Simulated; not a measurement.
A series in volume ratio on ThCuSi

Plane-wave density functional theory, PAW datasets, Gaussian smearing 0.05 eV: equation of state, the given cell scaled in volume with shape and atoms relaxed at each volume. The results are calculated, by an electronic-structure code.

The cell before it is scaled or strained (space group P-6m2, No. 187):
```
cell vectors (Å)
   4.0362     0.0000     0.0000
  -2.0181     3.4954     0.0000
   0.0000     0.0000     4.0752
atoms (fractions of the cell vectors)
Th  0.00000  0.00000  0.00000
Cu  0.66670  0.33330  0.50000
Si  0.33330  0.66670  0.50000
```

Settings of every row: paw set soft_2; functional LDA; spin treatment none; moment partition spheres; spin axis none; wave cutoff 420 eV; k mesh 10x10x8; symmetry use detected.

Atom hubbard u: 0 on all atoms.

Limits: the cell comes from a prototype or a list of computed structures and needn't be the stable phase.

```
row  volume ratio  V (Å³/atom)  energy above given cell (meV per atom)  pressure (GPa)
  1          0.96       18.398                                   12.22           5.443
  2          0.98       18.781                                       ?               ?
  3             1       19.165                                       0          -0.097
  4          1.02       19.548                                    3.17          -2.517
  5          1.04       19.931                                   11.78          -4.696
```

Question: what energy above given cell and pressure should row 2 give?

Worked fit of energy above given cell. Take u = (V_r/V)^(2/3) − 1 with V_r = 19.356 Å³ an atom, which is twice the finite (Eulerian) strain; such expansions in the strain, on which the Birch-Murnaghan equation of state is built, carry the rest volume and the bulk modulus. The shown rows have u = 0.03442, 0.00663, -0.00656, -0.01933. Least squares give energy above given cell = 0.871 − 242.68 × u + 16630.6 × u² meV per atom; a straight line predicts inner rows, each left out in turn, worse (root mean square 7.3 against 0.018 meV per atom). The rows lie off it by 0.00, 0.01, -0.01, 0.00. Its lowest point lies at u = 0.0073, or V = 19.15 Å³ an atom, and the curvature there gives the bulk modulus with shape and atoms relaxed, B = (4/9)(1 + u)² E″(u)/V = 126 GPa. The withheld row has u = 0.02031, so the fit gives 0.871 − 242.68 × (0.02031) + 16630.6 × (0.02031)² = 2.80 meV per atom.

The calculation gave 2.82 meV per atom. The fit lies 0.02 meV per atom (0.16 % of the column's range) below it; its largest miss of a shown row is 0.01 meV per atom.

Worked fit of pressure. Take u = (V_r/V)^(2/3) − 1 with V_r = 19.356 Å³ an atom, which is twice the finite (Eulerian) strain; such expansions in the strain, on which the Birch-Murnaghan equation of state is built, carry the rest volume and the bulk modulus. The shown rows have u = 0.03442, 0.00663, -0.00656, -0.01933. Least squares give pressure = −1.3305 + 182.378 × u + 419.47 × u² GPa; a straight line predicts inner rows, each left out in turn, worse (root mean square 0.18 against 0.017 GPa). The rows lie off it by -0.001, 0.006, -0.008, 0.003 (root mean square 0.0052 GPa). The pressure vanishes at u = 0.0072, or V = 19.15 Å³ an atom, and there the bulk modulus with shape and atoms relaxed is B = −V dP/dV = (2/3)(1 + u) dP/du = 127 GPa. The withheld row has u = 0.02031, so the fit gives −1.3305 + 182.378 × (0.02031) + 419.47 × (0.02031)² = 2.547 GPa.

The calculation gave 2.538 GPa. The fit lies 0.009 GPa (0.089 % of the column's range) above it; its largest miss of a shown row is 0.008 GPa.

Wall time of the runs with 3 atoms in the input, where recorded: LDA fixed-volume relaxation (4 runs), 11 to 14 s each; LDA single point, 16 s. They ran on 4 threads (processor not recorded). The times give a sense of scale, and aren't a controlled comparison. The program was a development build.
